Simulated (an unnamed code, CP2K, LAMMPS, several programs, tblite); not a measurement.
Energy against volume for SiGe as one 4-atom ordering (R-3m) on the diamond lattice, at fixed shape and fractional coordinates, computed by several methods (PBE and r2SCAN, where shown, with plane waves in the unnamed code); the cell shown is that of r2SCAN. With free coordinates or axes held, a curve is too stiff, and on another method's shape its minimum isn't the method's own volume. It is trigonal, R-3m (No. 166); a = 3.925 Å, c = 19.232 Å in the conventional setting, 21.39 Å³ an atom. Si has 3 Si at 2.39 Å and 1 Ge at 2.40 Å; Ge has 1 Si at 2.40 Å and 3 Ge at 2.42 Å. (Calculated; spin-unpolarised; the phase may be known or hypothetical.) Energies count from each curve's lowest point; fits are third-order Birch-Murnaghan.

```
CELL_PARAMETERS angstrom
1.96272 1.13318 6.41060
-1.96272 1.13318 6.41060
0.00000 -2.26635 6.41060
ATOMIC_POSITIONS crystal
Si 0.18612 0.18612 0.18612
Ge 0.68898 0.68898 0.68898
Si 0.81388 0.81388 0.81388
Ge 0.31102 0.31102 0.31102
```

Problem. r2SCAN, on the shape of its own relaxed cell, gives

| V (Å³/atom) | E (meV/atom) |
| --- | --- |
| 20.104 | 22.79 |
| 20.745 | 5.37 |
| 21.387 | 0.00 |
| 22.028 | 4.85 |
| 22.670 | 18.35 |

What equilibrium volume and bulk modulus follow?

Solution. V₀ = 21.39 Å³ an atom and B₀ = 85 GPa.

GFN2-xTB (tblite), on the shape of the cell shown, as a cluster of 108 atoms at the zone centre:
```tsv
V (Å³/atom)	E (meV/atom)
18.820	57.51
20.104	2.82
21.387	0.00
22.670	29.76
23.953	77.18
```
V₀ = 20.80 Å³ an atom and B₀ = 80 GPa.

Problem. PBE/DZVP (CP2K), on the shape of the cell shown, gives
```
V (Å³/atom)  E (meV/atom)
     18.820        146.17
     20.104         45.65
     21.387          2.10
     22.670          0.00
     23.953         27.78
```
What equilibrium volume and bulk modulus follow?

Solution. V₀ = 22.09 Å³ an atom and B₀ = 74 GPa.

Problem. PBE/SZV (CP2K), on the shape of the cell shown, gives

| V (Å³/atom) | E (meV/atom) |
| --- | --- |
| 18.820 | 151.37 |
| 20.104 | 43.51 |
| 21.387 | 0.00 |
| 22.670 | 3.71 |
| 23.953 | 41.95 |

What equilibrium volume and bulk modulus follow?

Solution. V₀ = 21.90 Å³ an atom and B₀ = 88 GPa.

Problem. SiCGe.tersoff (LAMMPS), on the shape of its own relaxed cell, gives
```csv
V (Å³/atom),E (meV/atom)
19.994,23.00
20.632,5.44
21.270,0.00
21.908,4.89
22.546,18.56
```
What equilibrium volume and bulk modulus follow?

Solution. V₀ = 21.27 Å³ an atom and B₀ = 86 GPa.

Wall time of the runs: r2SCAN single point in the unnamed code (5 runs, 4 atoms), 5.1 to 5.7 s each on 2 threads. They ran on Arm Neoverse V1. Each time covers all that its run computed. The hosts were shared with other jobs. The unnamed code was a development build.
